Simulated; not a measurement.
The elements of this relaxed trial crystal are hidden behind letters.

```
lattice vectors (Å)
   4.7800    0.0000    0.0000
   0.0000    4.7800    0.0000
   0.0000    0.0000    5.2420
fractional positions
X 0.5000 0.5000 0.5000
Z 0.0000 0.0000 0.0000
Z 0.5000 0.0000 0.3343
Z 0.0000 0.5000 0.6657
```

These are results of DFT PBE, scalar-relativistic, plane waves, PAW, not measurements. Settings of the last relaxation (4-atom cell): 420 eV, 10×10×10 k points, Gaussian smearing of 0.10 eV, no spin polarisation.

```
Space group                                 : P-4m2 (No. 115)
Conventional cell                           : a = 4.780 Å, c = 5.242 Å
Volume per atom                             : 29.94 Å³
Density                                     : 5.82 g/cm³
Energy over the elements                    : +0.23 eV/atom
Gap on the 10×10×10 mesh of the 4-atom cell : 0 eV (a metal)
```

Energies are uncorrected and count from the elements' standard states at the same level.

**Question.** X is a d-block element of period 4 and Z is a p-block element of period 5. Which elements are they?

**Answer.** X = Cu, Z = Sn, so the formula is CuSn3. Density times volume gives a mean mass of 5.82 × 29.94/1.6605 = 104.9 u per atom, and this set has 104.9 u. Cu is surrounded by 4 Sn at 2.54 Å; around Sn on a site of symmetry -4m2 lie 4 Sn at 2.96 Å; Sn on a site of symmetry 2mm is surrounded by 2 Cu at 2.54 Å and 2 Sn at 2.96 Å. Other sets within the hints have nearly the same mass, so mass alone doesn't settle it; this one was computed.

Symmetry constrained the relaxation, so the result can be a saddle point. Another cell of CuSn3 relaxed alike, in P4/mmm, lies 119 meV/atom lower, so this cell isn't the stable form at this level.

Wall-clock times with 4 atoms in the input, where recorded: PBE single point, 5.3 s; PBE cell relaxation (4 runs), 66 s to 4.2 min each. They ran on one thread of Intel Xeon Platinum 8259CL (Skylake/Cascade Lake). Launch command: `dft run input.yaml --threads 1 --pin off --max-ram 2560MiB --backend cpu --events-out ev --progress --plain --runs-dir out`. This isn't a like-for-like benchmark. The hosts were shared, and the program was a development build.
